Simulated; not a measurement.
**Mn, fcc: geometry optimisation**

All numbers below come from DFT, revPBE, plane waves (420 eV) with PAW, scalar-relativistic. (PAW data from PBE, frozen cores regenerated.)

k-point mesh 15×15×15, Fermi-Dirac smearing 0.05 eV, starting moments 3.00 μB. Cell and atoms relax.

Starting structure:

```
Mn
1.0
     0.00000    1.80439    1.80439
     1.80439    0.00000    1.80439
     1.80439    1.80439    0.00000
Mn
1
Direct
  0.00000 0.00000 0.00000
```

**Question.** What cell does the relaxation end in?

**Answer.** Fm-3m with a = 3.519 Å; 10.90 Å³ per atom against 11.75 at the start (-7.3 %).

**Question.** How much energy does the relaxation gain?

**Answer.** 48.7 meV per atom.

**Question.** Which magnetic state does it end in?

**Answer.** non-magnetic.

The revPBE relaxation behind this needed 13 s on 2 threads of Arm Neoverse V1. The host was shared, so the time is rough. The program was a development build.
